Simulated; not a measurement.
Theory: DFT PBE, scalar-relativistic, plane waves, PAW. Settings: cutoff 420 eV, Γ-centred meshes spaced at most about 0.3 Å⁻¹, and about 0.25 Å⁻¹ or finer for metals (2π included), Gaussian smearing. No spin polarisation.

All energies are static (0 K, no zero-point motion).

Two relaxed structures of HfAl2N3:

A. Space group I4/mmm (No. 139), tetragonal, a = 3.050 Å, c = 12.828 Å. Hf is surrounded by 6 N at 2.16–2.25 Å, 4 Hf at 3.05 Å and 8 Al at 3.08 Å; Al has 1 N at 1.96 Å, 5 N at 2.16–2.20 Å, 8 Al at 2.94–3.05 Å and 4 Hf at 3.08 Å; around N on a site of symmetry 4mm lie 1 Al at 1.96 Å, 4 Al at 2.16 Å and 1 Hf at 2.25 Å; around N on a site of symmetry 4/mmm lie 4 Hf at 2.16 Å and 2 Al at 2.20 Å.

B. Space group P6_3mc (No. 186), hexagonal, a = 3.250 Å, c = 15.987 Å. Around Hf lie 3 N at 2.07 Å and 1 N at 2.23 Å; Al on its first site has 4 N at 1.94–1.95 Å; Al on its second site has 4 N at 1.93–1.94 Å; N on its first site has 4 Al at 1.94 Å; N on its second site is surrounded by 3 Al at 1.95 Å and 1 Hf at 2.23 Å; 1 more site not described.

Question: Which would you expect to be lower, and how large is the difference?

Answer: B is lower, by 88 meV/atom. A has Hf and Al ordered on rock salt sites, space group I4/mmm (No. 139), 9.9 Å³/atom and no gap on its mesh; B has Hf and Al ordered on wurtzite sites, space group P6_3mc (No. 186), 12.2 Å³/atom and no gap. Counting N atoms around Al and Hf (those within 1.25 times the shortest such distance or 1.15 times the sum of covalent radii, 1.27 where that leaves under three; a plus sign parts nearer from farther groups), A has Hf 6, Al 1+5 and B has Hf 4, Al 4. The lower one is the more open, so pressure narrows the difference. Both come from invented guesses. The lowest form computed isn't among them: it has Hf and Al ordered on wurtzite sites, space group P3m1 (No. 156), 12.1 Å³/atom and lies 56 meV/atom below the best shown.

These runs have no spin–orbit coupling, which can matter for Hf. Cells relaxed within their symmetry can be saddle points. Some structure types and database cells were kept out of the candidates from the start, so a known form may be missing.
